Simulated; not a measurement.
Tubes are rolled from the relaxed InAs monolayer (P3m1, bond 2.60 Å, gap on the mesh 0.80 eV), with In inside where it is buckled; atoms and period are relaxed, and energies count from the flat sheet.

Theory: DFT PBE, scalar-relativistic, plane waves, PAW.

Cutoff 420 eV, Gaussian smearing of 0.05 eV, energies at zero smearing, symmetry of each start kept, no spin polarisation.

Problem. Order these by excess energy, lowest first.
A. (4,0)
B. (6,0)

Solution. B (-96.9 meV/atom), A (-90.1 meV/atom).

```
start atoms k mesh excess energy (meV/atom) period (Å) mean diameter (Å) gap on the mesh (eV) highest filled level or Fermi level under vacuum (eV)
(4,0)     16   1×1×6                     -90.1       7.066               6.07                  1.09                                                   5.26
(6,0)     24   1×1×6                     -96.9       7.295               8.65                  1.18                                                   5.18
```

Run times: 3 timed runs behind this (PBE cell relaxation; inputs of 2 to 24 atoms) took 2.2 s to 4.8 min of wall time each, on 4 threads of various AMD EPYC and Intel Xeon processors. The hosts were shared, and the program was a development build.
